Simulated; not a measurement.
Level: PBEsol, no spin polarisation; 420 eV; 8×7×5 Γ-centred mesh; fermi-dirac occupations (width 0.0706 eV); the program, fixed geometry. The cell carries a charge of +1 e on a uniform background.

Computed maps in the lattice plane spanned by a (left to right, 3.75 Å, 11 points from zero) and c (bottom to top, 6.42 Å, 19 points from zero), 76° apart, at height 0.250 along b. The fields are smooth PAW ones with compensation charges, not the true ones near nuclei.

Valence density. Digits on a logarithmic scale: 0 up to 0.03 e/Å³, each further digit a factor of 1.6, 9 from 1.3 e/Å³ up:
```
22246753122
22259996222
22369999422
33349999522
22225997422
22212343211
11110000000
00000000000
00000122211
21000245543
43111368865
65322369987
76532357987
67643346874
47753235773
67753234677
77643223567
65432112345
43332221233
```

ELF. Ten even steps from '0' (0.00) to '9' (1.00):
```
10003430001
10026564001
11025236101
22006446101
22102665001
12100021001
11100000000
00000000000
00000035310
11000499963
44200599986
67620499997
58851179994
08982147730
07984135610
28984136774
88873126888
87630003678
43100000134
```

Task: The cell is NaPH. Which atoms lie within 0.2 Å of this plane, and where (fractions of a and c)?

Result: P at (0.94, 0.23), Na at (0.49, 0.83), H at (0.67, 0.39). The whole cell:
```
CELL_PARAMETERS angstrom
3.75273 0.00000 0.00000
0.00000 3.74617 0.00000
1.50322 0.00000 6.23800
ATOMIC_POSITIONS crystal
P 0.93700 0.25000 0.22700
P 0.06300 0.75000 0.77300
Na 0.49100 0.25000 0.82900
Na 0.50900 0.75000 0.17100
H 0.66800 0.25000 0.38600
H 0.33200 0.75000 0.61400
```

Origin: a known structure type with other elements, at an estimated volume, so it need not be a known compound. Caveats: atoms or cell far from equilibrium; charged cell with a uniform background.

The run behind this (6 atoms in its input) took 64 s of wall time on one thread (processor not recorded). The program was a development build.
